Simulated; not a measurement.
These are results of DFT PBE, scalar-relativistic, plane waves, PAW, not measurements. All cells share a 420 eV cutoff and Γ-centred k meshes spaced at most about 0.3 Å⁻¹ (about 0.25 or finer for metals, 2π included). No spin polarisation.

Each guess is relaxed in cell and atoms at zero pressure, on a coarse mesh first where it starts far from rest and then on a converged one. The steps can't lower the symmetry of the start, but it can rise. Energies are static (0 K, no zero-point motion).

Two unrelaxed guesses for SnTe3As:

A.

```xyz
5
Lattice="4.8926 0.0000 0.0000 0.0000 4.8926 0.0000 0.0000 0.0000 6.4415" Properties=species:S:1:pos:R:3 pbc="T T T"
Sn    2.4463    2.4463    4.4783
Te    2.4463    0.0000    1.2579
Te    0.0000    2.4463    1.2579
Te    0.0000    0.0000    3.5371
As    0.0000    0.0000    6.2696
```

B.

```xyz
5
Lattice="5.3362 0.0000 0.0000 0.0000 5.3362 0.0000 0.0000 0.0000 5.3362" Properties=species:S:1:pos:R:3 pbc="T T T"
Sn    0.0000    0.0000    0.0000
Te    0.0000    2.6681    2.6681
Te    2.6681    0.0000    2.6681
Te    2.6681    2.6681    0.0000
As    2.6681    2.6681    2.6681
```

**Question.** Where do they end, and which end is lower?

**Answer.** A ends lower, by 202 meV/atom. A: P4mm at 30.8 Å³/atom → P4mm at 35.9 Å³/atom; B: Pm-3m at 30.4 Å³/atom → Pm-3m (antiperovskite type) at 32.7 Å³/atom. Counting Sn or Te atoms around As (for each partner element, those within 1.25 times its shortest distance or 1.15 times the sum of covalent radii, where it is the nearest in units of that sum or under 1.3), the end of A has As 5 and the end of B has As 6. End of A. Conventional cell: a = 5.418 Å, c = 6.110 Å. Around Sn lie 4 Te at 3.13 Å; Te on a site of symmetry 2mm has 2 As at 2.87 Å and 2 Sn at 3.13 Å; As has 1 Te at 2.56 Å and 4 Te at 2.87 Å; 1 more site not described. End of B. Conventional cell: a = 5.467 Å. Around Sn lie 12 Te at 3.87 Å; Te is surrounded by 2 As at 2.73 Å, 4 Sn at 3.87 Å and 8 Te at 3.87 Å; As is surrounded by 6 Te at 2.73 Å.

Ends held by symmetry can be saddle points. Even the lowest of the cells shown lies +0.12 eV/atom against the elements. No dispersion correction is applied, so the spacing and binding between layers, chains or molecules are poorly described (P4mm), and this can change margins and order among such cells. These runs have no spin–orbit coupling, which can matter for Te. In P4mm, Pm-3m an odd number of electrons in the primitive cell allows no gap without spin; a larger cell or a magnetic state could open one. Some structure types and database cells were kept out of the candidates from the start, so a known form may be missing.
